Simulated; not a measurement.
# Charge transition levels of Sb started on an I site in cubic perovskite CsSnI3

Supercell of 40 atoms (a = 12.314 Å, b = 12.314 Å, c = 12.314 Å, α = 90.00°, β = 90.00°, γ = 90.00°), the single k point (¼, ¼, ¼) without its symmetry partners, the program with PAW and plane waves, without spin–orbit coupling. Each charge state was relaxed with PBEsol; where several starts ran, each row takes the lowest. The valence top and gap of the host come from its small cell on a dense mesh, with the band extrema sought between the mesh points, lined up by the mean potential. Energies hold the monopole and alignment terms (assumed dielectric constant 30) and put the Fermi level at the host's valence top.

PBEsol (host gap 0.15 eV):

```
charge  energy less that of q = 0 (eV)  moment (μB)  nearest atoms to the placed atom or the middle of the vacant sites (Å)
     0                           0.000  0 (no spin)                                                I 2.87, Sn 2.95, Sn 3.00
   −1*                          -0.329          1.0                                                        Sn 2.88, Sn 2.92
    −2                          -0.478  0 (no spin)                                                        Sn 2.77, Sn 2.77
```

Question: Where do the PBEsol transition levels lie? A level (q/q′) is [E(q′) − E(q)]/(q − q′).

Answer: Among the charges computed, from the valence top: (0/−1) at -0.33 eV (with a starred state), below the gap; (−1/−2) at -0.15 eV (with a starred state), below the gap.

* the charge sits partly or wholly in a band of the host, so this cell can't place a level with this state, and a match or miss with it says little.

A level within a few tenths of an eV of an edge may be shallow, or near the edge only because that functional's gap is too small. A cell of this size at one k point can't place a shallow carrier.

Semilocal functionals tend to spread a hole or an electron that a hybrid traps.

Each state relaxed from few starts and may have missed a lower structure; the structure can change with the charge, also beyond the atoms listed.

The alignment term reaches 0.39 eV here, and the levels are uncertain by a good part of that.

The ideal cubic host may itself distort around the defect, which enters these energies.

Spin–orbit coupling would shift the host's band edges by tenths of an eV or more.

By PBEsol the host's top filled band at this k point lies 1.24 eV below the valence top and its lowest empty band 0.81 eV above the conduction edge. A charge in those bands shifts the levels by as much, and the point-charge term doesn't apply to it.

A level outside the gap means that one of its two charge states isn't stable for a Fermi level in the gap, in this cell.

Of the charges computed, −2 is lowest for any Fermi level in the gap, which suggests that Sb at the iodine site acts as a double acceptor. Electron counting agrees: replacing I⁻ with Sb³⁻, whose 5p shell is full, gives this charge. Sb 5p states should lie above those of the more electronegative iodine, but the host's valence top is itself raised by Sn 5s–I 5p antibonding, and Sn–Sb bonding probably lowers the filled Sb states further. Both effects would favour filling the acceptor, though levels this close to the valence top don't settle it.

The geometry fits this picture. Neutral Sb, short of two electrons, has an iodine neighbour at 2.87 Å, a distance typical of a covalent Sb–I bond, while its Sn contacts are stretched. In the −2 state the shortest contacts are to Sn, at 2.77 Å, a normal Sn–Sb bond length. None of this shows that Sb prefers the iodine site to the Sn site, where Sb³⁺ would instead be a donor.

Cost: 9 of the runs behind this (inputs of 2 to 40 atoms) needed 2.2 s to 3 min of wall time each (median 26 s), on 2 to 8 threads of AMD EPYC 7R13 or Arm Neoverse V2 (where recorded), plus one NVIDIA GB200 or GB300 GPU for 4 of the runs. Of these: PBEsol relaxation (2 runs, 40 atoms), 6.2 to 30 s each on one NVIDIA GB200 GPU, with 8 threads; PBEsol single point (6 runs, 2 to 40 atoms), 2.2 s to 3 min each on 2 to 8 threads, plus one NVIDIA GB300 GPU for one of the runs. Launch command of the longest: `dft run in.yaml --threads 2 --pin off --max-ram 30400MiB --runs-dir r --events-out ev --progress --plain`. This isn't a like-for-like benchmark. Some machines were shared with other jobs. The program was a development build.
